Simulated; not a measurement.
Computed with DFT PBE, scalar-relativistic, plane waves, PAW. Cutoff 420 eV, Γ-centred meshes of about 0.25 Å⁻¹ or finer for metals and 0.3 Å⁻¹ for insulators (2π included), Gaussian smearing. No spin polarisation.

Temperature and zero-point effects are left out.

Compare these two cells of Sn2GeO2, each relaxed at this level.

A.

```cif
data_structure
_symmetry_space_group_name_H-M 'P-3m1'
_symmetry_Int_Tables_number 164
_cell_length_a 3.0851
_cell_length_b 3.0851
_cell_length_c 11.6400
_cell_angle_alpha 90.000
_cell_angle_beta 90.000
_cell_angle_gamma 120.000
_cell_volume 95.95
loop_
_atom_site_label
_atom_site_type_symbol
_atom_site_symmetry_multiplicity
_atom_site_Wyckoff_symbol
_atom_site_fract_x
_atom_site_fract_y
_atom_site_fract_z
_atom_site_occupancy
Sn1 Sn 2 d 0.66667 0.33333 0.37724 1
Ge1 Ge 1 a 0.00000 0.00000 0.00000 1
O1 O 2 d 0.66667 0.33333 0.91981 1
```

B.

```cif
data_structure
_symmetry_space_group_name_H-M 'P4mm'
_symmetry_Int_Tables_number 99
_cell_length_a 3.8430
_cell_length_b 3.8430
_cell_length_c 6.3572
_cell_angle_alpha 90.000
_cell_angle_beta 90.000
_cell_angle_gamma 90.000
_cell_volume 93.89
loop_
_atom_site_label
_atom_site_type_symbol
_atom_site_symmetry_multiplicity
_atom_site_Wyckoff_symbol
_atom_site_fract_x
_atom_site_fract_y
_atom_site_fract_z
_atom_site_occupancy
Sn1 Sn 1 b 0.50000 0.50000 0.80257 1
Sn2 Sn 1 a 0.00000 0.00000 0.42116 1
Ge1 Ge 1 b 0.50000 0.50000 0.23028 1
O1 O 2 c 0.50000 0.00000 0.65459 1
```

Question: Which would you expect to be lower, and how large is the difference?

Answer: They are level within the accuracy (3 meV/atom apart, with B the lower in these runs). A has space group P-3m1 (No. 164), 19.2 Å³/atom and no gap on its mesh; B has space group P4mm (No. 99), 18.8 Å³/atom and no gap. The shortest distance is 2.01 Å (Ge–O) in A and 2.14 Å (Sn–O) in B. In A, Sn has 6 Sn at 3.09 Å, 3 Sn at 3.37 Å and 3 O at 3.89 Å; around Ge lie 6 O at 2.01 Å; around O lie 3 Ge at 2.01 Å, 3 O at 2.58 Å, 6 O at 3.09 Å, 3 Ge at 3.68 Å and 3 Sn at 3.89 Å. In B, Sn on its first site is surrounded by 4 O at 2.14 Å and 1 Ge at 2.72 Å; around Ge lie 1 Sn at 2.72 Å and 4 Sn at 2.98 Å; O has 2 Sn at 2.14 Å, 2 Sn at 2.43 Å and 4 O at 2.72 Å; 1 more site not described. Both come from trial cells of a structure search.

The k mesh leaves some 4 meV/atom of noise in the energy of each metallic cell. No dispersion correction is applied, so the spacing and binding between layers, chains or molecules are poorly described (P-3m1), and this can change margins and order among such cells. Cells relaxed within their symmetry can be saddle points.

Of two of the runs behind this (PBE cell relaxation; inputs of 5 atoms), the shorter took 1.8 min of wall time and the longer 2.5 min, on one thread of Intel Xeon at 2.7 GHz. Launch command: `dft run input.yaml --threads 1 --pin off --max-ram 2560MiB --backend cpu --events-out ev --progress --plain --runs-dir out`. The hosts were shared, and the program was a development build.
